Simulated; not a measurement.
The calculation used an electronic-structure code, DFT PBE, scalar-relativistic, plane waves, PAW. All cells share a 420 eV cutoff and Γ-centred k meshes spaced at most about 0.3 Å⁻¹ (2π included). No spin polarisation.

All energies are static (0 K, no zero-point motion).

Compare these two cells of Cd4SeS3, each relaxed at this level.

A.

```
CELL_PARAMETERS angstrom
5.99333 0.00000 0.00000
0.00000 5.99333 0.00000
0.00000 0.00000 5.99333
ATOMIC_POSITIONS crystal
Cd 0.74406 0.74406 0.25594
Cd 0.25594 0.74406 0.74406
Cd 0.74406 0.25594 0.74406
Cd 0.25594 0.25594 0.25594
Se 0.00000 0.00000 0.00000
S 0.50000 0.00000 0.50000
S 0.00000 0.50000 0.50000
S 0.50000 0.50000 0.00000
```

B.

```
CELL_PARAMETERS angstrom
4.23973 0.00000 0.00000
0.00000 4.23973 0.00000
0.00000 0.00000 11.97736
ATOMIC_POSITIONS crystal
Cd 0.50000 0.00000 0.86561
Cd 0.50000 0.00000 0.37835
Cd 0.00000 0.50000 0.62165
Cd 0.00000 0.50000 0.13439
Se 0.00000 0.00000 0.00000
S 0.50000 0.50000 0.74352
S 0.50000 0.50000 0.25648
S 0.00000 0.00000 0.50000
```

Question: Which arrangement of the elements on these sites is preferred, and by what margin?

Answer: They are level within the accuracy (under 1 meV/atom apart). The two share one framework of sites and differ in which element sits where. A has Se and S ordered on zinc blende sites, space group P-43m (No. 215), 26.9 Å³/atom and a gap of 0.87 eV on its mesh; B has Se and S ordered on zinc blende sites, space group P-4m2 (No. 115), 26.9 Å³/atom and a gap of 0.84 eV. Counting S or Se atoms around Cd (for each partner element, those within 1.25 times its shortest distance or 1.15 times the sum of covalent radii, where it is the nearest in units of that sum or under 1.3), A and B both have Cd 4. In A, Cd has 3 S at 2.58 Å and 1 Se at 2.66 Å; Se has 4 Cd at 2.66 Å; around S lie 4 Cd at 2.58 Å. In B, around Cd on its first site lie 2 S at 2.58 Å and 2 Se at 2.66 Å; around Se lie 4 Cd at 2.66 Å; around S on a site of symmetry 2mm lie 4 Cd at 2.57–2.58 Å; 2 more sites not described. Both come from invented guesses. Shaken at random and relaxed again, A came back. Shaken at random and relaxed again, B came back. Checks on A: no imaginary mode at Γ (other wave vectors untested). Checks on B: phonons real on a 2×2×1 q mesh, imaginary between its points (to 17i cm⁻¹, which can come from the interpolation).

Kohn–Sham gaps at this level usually fall short of measured ones.
